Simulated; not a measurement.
Theory: DFT PBE, scalar-relativistic, plane waves, PAW. Settings: cutoff 420 eV, Γ-centred meshes spaced at most about 0.3 Å⁻¹ (2π included), Gaussian smearing. No spin polarisation.

Each guess is relaxed in cell and atoms at zero pressure, on a coarse mesh first where it starts far from rest and then on a converged one. The steps can't lower the symmetry of the start, but it can rise. Energies are static (0 K, no zero-point motion).

Two unrelaxed guesses for AlAuC4N4:

Guess 1.

```xyz
10
Lattice="4.6180 -5.0495 0.0000 4.6180 5.0495 0.0000 -1.8574 0.0000 4.2280" Properties=species:S:1:pos:R:3 pbc="T T T"
Al    4.6180    0.0000    0.0000
C     1.0480    0.0000    1.6051
C     6.3306    0.0000    2.6229
C     4.6180   -3.1325    0.0000
C     4.6180    3.1325    0.0000
Au    0.0000    0.0000    0.0000
N     1.6877    0.0000    2.5848
N     5.6910    0.0000    1.6432
N     4.6180   -1.9625    0.0000
N     4.6180    1.9625    0.0000
```

Guess 2.

```xyz
10
Lattice="5.8307 0.0000 0.0000 0.0000 5.8307 0.0000 0.0000 0.0000 5.8307" Properties=species:S:1:pos:R:3 pbc="T T T"
Al    2.9153    2.9153    2.9153
C     1.1068    1.1068    1.1068
C     1.1068    4.7239    4.7239
C     4.7239    1.1068    4.7239
C     4.7239    4.7239    1.1068
Au    0.0000    0.0000    0.0000
N     1.7823    1.7823    1.7823
N     1.7823    4.0484    4.0484
N     4.0484    1.7823    4.0484
N     4.0484    4.0484    1.7823
```

Question: Where do they end, and which end is lower?

Answer: Guess 2 ends lower, by 7 meV/atom. Guess 1: C2/m at 19.7 Å³/atom → C2/m at 20.8 Å³/atom; Guess 2: P-43m at 19.8 Å³/atom → P-43m at 20.4 Å³/atom. The shortest distance is 1.16 Å (C–N) in the end of guess 1 and 1.17 Å (C–N) in the end of guess 2. End of guess 1. Conventional cell: a = 9.609 Å, b = 10.175 Å, c = 4.275 Å, β = 94.4°. Al has 4 N at 1.95–2.03 Å and 2 C at 2.12 Å; around C on a site of symmetry m lie 1 N at 1.17 Å and 1 Al at 2.12 Å; Au has 2 C at 1.97 Å; around N on a site of symmetry m lie 1 C at 1.17 Å and 1 Al at 2.03 Å; 2 more sites not described. End of guess 2. Conventional cell: a = 5.890 Å. Around Al lie 4 N at 1.84 Å; around C lie 1 N at 1.17 Å and 1 Au at 2.08 Å; Au has 4 C at 2.08 Å; N is surrounded by 1 C at 1.17 Å and 1 Al at 1.84 Å.

Ends held by symmetry can be saddle points. Even the lowest of the cells shown lies +0.17 eV/atom against the elements. Weakly bound directions are ill-defined at this level, which has no dispersion term (C2/m), and this can change margins and order among such cells. Spin–orbit coupling, which can matter for Au, is left out. Some structure types and database cells were kept out of the candidates from the start, so a known form may be missing.
